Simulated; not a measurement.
Cd2SeS placed in the structure of Ca2NCl (space group No. 166): a relaxation of cell and atoms in a plane-wave code (r2SCAN+rVV10). It starts from the PBEsol minimum.

```yaml
crystal:
  lattice:
    - [1.9482224495, 1.1248067542, 6.3749683549]
    - [-1.9482224495, 1.1248067542, 6.3749683549]
    - [0.0, -2.2496135127, 6.3749683541]
  atoms:
    - { symbol: Cd, position: [0.7467244721, 0.7467244721, 0.7467244721] }
    - { symbol: Cd, position: [0.2532755279, 0.2532755279, 0.2532755279] }
    - { symbol: Se, position: [0.5, 0.5, 0.5] }
    - { symbol: S, position: [0.0, 0.0, 0.0] }
kpoints:
  mp_grid: { grid: [8, 8, 8] }
hamiltonian:
  xc: r2scan
  dispersion: rvv10
scf:
  occupations: { method: fermi_dirac, width: 0.03 }
relax:
  f_tol: 0.01
  cell: {}
  max_steps: 120
```

The trajectory has 4 recorded frames, each with positions in Å and forces in eV/Å. The last, and any step after a large change of cell, is solved on a basis re-selected at its cell; pressure is positive in compression.

Step 1: energy 0.0 meV/atom from step 1, largest force component 0.040 eV/Å, pressure +1.28 GPa
```xyz
4
Lattice="1.9482 1.1248 6.3750 -1.9482 1.1248 6.3750 0.0000 -2.2496 6.3750" Properties=species:S:1:pos:R:3:forces:R:3 pbc="T T T"
Cd    0.0000    0.0000   14.2810    0.0000    0.0000    0.0400
Cd    0.0000    0.0000    4.8439    0.0000    0.0000   -0.0400
Se    0.0000    0.0000    9.5625    0.0000    0.0000    0.0000
S     0.0000    0.0000    0.0000    0.0000    0.0000    0.0000
```

Task: How does the relaxation go on, and where does it end?

Result:
Step 2: energy -0.2 meV/atom from step 1, largest force component 0.008 eV/Å, pressure -1.03 GPa
```xyz
4
Lattice="1.9690 1.1368 6.4238 -1.9690 1.1368 6.4238 0.0000 -2.2736 6.4238" Properties=species:S:1:pos:R:3:forces:R:3 pbc="T T T"
Cd    0.0000    0.0000   14.3945    0.0000    0.0000    0.0080
Cd    0.0000    0.0000    4.8769    0.0000    0.0000   -0.0080
Se    0.0000    0.0000    9.6357    0.0000    0.0000    0.0000
S     0.0000    0.0000    0.0000    0.0000    0.0000    0.0000
```

Step 3: energy -1.2 meV/atom from step 1, largest force component 0.006 eV/Å, pressure -0.03 GPa
```xyz
4
Lattice="1.9599 1.1316 6.3995 -1.9599 1.1316 6.3995 0.0000 -2.2631 6.3995" Properties=species:S:1:pos:R:3:forces:R:3 pbc="T T T"
Cd    0.0000    0.0000   14.3412    0.0000    0.0000   -0.0056
Cd    0.0000    0.0000    4.8574    0.0000    0.0000    0.0056
Se    0.0000    0.0000    9.5993    0.0000    0.0000    0.0000
S     0.0000    0.0000    0.0000    0.0000    0.0000    0.0000
```

Step 4: energy -1.3 meV/atom from step 1, largest force component 0.006 eV/Å, pressure -0.02 GPa
```xyz
4
Lattice="1.9599 1.1316 6.3995 -1.9599 1.1316 6.3995 0.0000 -2.2631 6.3995" Properties=species:S:1:pos:R:3:forces:R:3 pbc="T T T"
Cd    0.0000    0.0000   14.3412    0.0000    0.0000   -0.0056
Cd    0.0000    0.0000    4.8574    0.0000    0.0000    0.0056
Se    0.0000    0.0000    9.5993    0.0000    0.0000    0.0000
S     0.0000    0.0000    0.0000    0.0000    0.0000    0.0000
```

In 3 steps the volume changed by +1.6 %; between the first SCF and the last, each on a basis chosen for its cell, the energy fell by 1.3 meV an atom. At the end: it is trigonal, R-3m (No. 166); conventional cell a = 3.920 Å, c = 19.199 Å, 21.29 Å³ an atom. Cd is surrounded by 3 S at 2.74 Å and 3 Se at 2.81 Å; Se is surrounded by 6 Cd at 2.81 Å; S is surrounded by 6 Cd at 2.74 Å.

Command: `dft run input.yaml --threads 2 --pin off --max-ram 2211MiB --backend cpu --events-out ev --progress --plain --runs-dir out`. Wall time 2.1 min on 2 threads of AMD EPYC (Zen 3), on a shared host, load about 0.9 per core; peak host memory 0.83 GiB.

The structure was generated, not taken from experiment, and needn't be the ground state; spin polarisation is off.
